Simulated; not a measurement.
Level of theory: DFT PBE, scalar-relativistic, plane waves, PAW. All cells share a 420 eV cutoff and Γ-centred k meshes spaced at most about 0.3 Å⁻¹ (about 0.25 or finer for metals, 2π included). No spin polarisation in the final relaxations.

All energies are static (0 K, no zero-point motion).

Two relaxed structures of Ta₂Bi₂O:

A.

```cif
data_structure
_symmetry_space_group_name_H-M 'P4/mmm'
_symmetry_Int_Tables_number 123
_cell_length_a 5.1504
_cell_length_b 5.1504
_cell_length_c 3.8763
_cell_angle_alpha 90.000
_cell_angle_beta 90.000
_cell_angle_gamma 90.000
_cell_volume 102.83
loop_
_atom_site_label
_atom_site_type_symbol
_atom_site_symmetry_multiplicity
_atom_site_Wyckoff_symbol
_atom_site_fract_x
_atom_site_fract_y
_atom_site_fract_z
_atom_site_occupancy
Ta1 Ta 1 d 0.50000 0.50000 0.50000 1
Ta2 Ta 1 b 0.00000 0.00000 0.50000 1
Bi1 Bi 2 f 0.00000 0.50000 0.00000 1
O1 O 1 a 0.00000 0.00000 0.00000 1
```

B.

```cif
data_structure
_symmetry_space_group_name_H-M 'P-3m1'
_symmetry_Int_Tables_number 164
_cell_length_a 3.3382
_cell_length_b 3.3382
_cell_length_c 10.5088
_cell_angle_alpha 90.000
_cell_angle_beta 90.000
_cell_angle_gamma 120.000
_cell_volume 101.42
loop_
_atom_site_label
_atom_site_type_symbol
_atom_site_symmetry_multiplicity
_atom_site_Wyckoff_symbol
_atom_site_fract_x
_atom_site_fract_y
_atom_site_fract_z
_atom_site_occupancy
Ta1 Ta 2 d 0.33333 0.66667 0.59200 1
Bi1 Bi 2 d 0.33333 0.66667 0.16630 1
O1 O 1 a 0.00000 0.00000 0.00000 1
```

Task: Which would you expect to be lower, and how large is the difference?

Result: A is lower, by 72 meV/atom. A has space group P4/mmm (No. 123), 20.6 Å³/atom and no gap on its mesh; B has space group P-3m1 (No. 164), 20.3 Å³/atom and no gap. Counting Bi or Ta atoms around O (for each partner element, those within 1.25 times its shortest distance or 1.15 times the sum of covalent radii, where it is the nearest in units of that sum or under 1.3; a plus sign parts groups by distance over the sum of covalent radii; the shortest distance is added where it exceeds 1.18 times the sum of covalent radii), A has O 2+4 and B has O 6 from 2.6 Å. Even the lower one lies +0.11 eV/atom against the reference forms of the elements (uncorrected), a margin that errors in the energy of the gaseous reference can exceed. In A, around Ta on its first site lie 8 Bi at 3.22 Å and 4 Ta at 3.64 Å; Bi is surrounded by 2 O at 2.58 Å and 8 Ta at 3.22 Å; around O lie 2 Ta at 1.94 Å and 4 Bi at 2.58 Å; 1 more site not described. In B, Ta is surrounded by 3 Ta at 2.73 Å, 3 Bi at 3.19 Å and 6 Ta at 3.34 Å; around Bi lie 3 O at 2.60 Å and 3 Ta at 3.19 Å; O has 6 Bi at 2.60 Å. Both come from invented guesses.

These runs have no spin–orbit coupling, which can matter for Bi and Ta. Cells relaxed within their symmetry can be saddle points.

Of two of the runs behind this (PBE cell relaxation; inputs of 5 atoms), the shorter took 2.1 min of wall time and the longer 2.9 min, on one thread of AMD EPYC (Zen 3). Launch command: `dft run input.yaml --threads 1 --pin off --max-ram 2560MiB --backend cpu --events-out ev --progress --plain --runs-dir out`. The hosts were shared with other jobs. The program was a development build.
